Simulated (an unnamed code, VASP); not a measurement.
# One calculation of SiS2, two programs

File INCAR:

```
SYSTEM = SiS2
ALGO = Fast
DIPOL = 0.5 0.5 0.500
EDIFF = 1E-6
ENCUT = 520
GGA = PE
IDIPOL = 3
ISIF = 2
ISMEAR = 0
IVDW = 12
LASPH = .TRUE.
LCHARG = .TRUE.
LDIPOL = .TRUE.
LELF = .TRUE.
LREAL = .FALSE.
LVACPOTAV = .TRUE.
LVHAR = .TRUE.
LWAVE = .FALSE.
NBANDS = 15
NELM = 100
PREC = Accurate
SIGMA = 0.1
```

Contents of KPOINTS:

```
k-points
0
G
  9 9 1
  0 0 0
```

The input POSCAR:

```
SiS2
1.0
    2.8129301600      0.0000000000      0.0000000000
   -1.4064650800      2.4360689776      0.0000000000
    0.0000000000      0.0000000000     32.0000000000
Si S
1 2
Direct
    0.0000000000      0.0000000000      0.5000000000
    0.3333333333      0.6666666667      0.5412631271
    0.3333333333      0.6666666667      0.4587368729
```

Input for the unnamed code:

```yaml
crystal:
  lattice:
    - [2.81293016, 0.0, 0.0]
    - [-1.40646508, 2.4360689776, 0.0]
    - [0.0, 0.0, 32.0]
  atoms:
    - { symbol: Si, position: [0.0, 0.0, 0.5] }
    - { symbol: S, position: [0.3333333333, 0.6666666667, 0.5412631271] }
    - { symbol: S, position: [0.3333333333, 0.6666666667, 0.4587368729] }
  periodic: [true, true, false]
basis:
  ecutwfc: 420
kpoints:
  mp_grid: { grid: [9, 9, 1] }
hamiltonian:
  xc: pbe
  dispersion: d3bj
scf:
  occupations: { method: gaussian, width: 0.1 }
output:
  forces: true
  stress: true
  eigenvalues: true
```

The cell was built by a generator and needn't be a form met in nature.

Alike in both runs: task single point; functional PBE; dispersion D3(BJ); k mesh 9 × 9 × 1; occupations gaussian, width 0.1 eV; no spin polarisation.

```csv
,VASP,unnamed code
version,VASP 6.6.1,unnamed code
potentials or method,"VASP PAW PBE potentials, release 64 (Si, S)","scalar-relativistic, plane waves, PAW"
plane-wave cutoff (eV),520,420
valence electrons in the cell,16,16
```

```tsv
	VASP	unnamed code	unnamed code less VASP
gap on the k mesh at the Fermi level (eV)	none	none	-
rms of the force components (eV/Å)	2.774	2.816	+0.0418
work function, face that differs most (eV)	4.82	4.85	+0.026
```

Atom by atom the forces differ by 0.042 eV/Å (rms over components). A gap of «none» marks a metal or a gap that the smearing closes. The functional is the same, so the differences come from potentials, cutoffs and numerics.
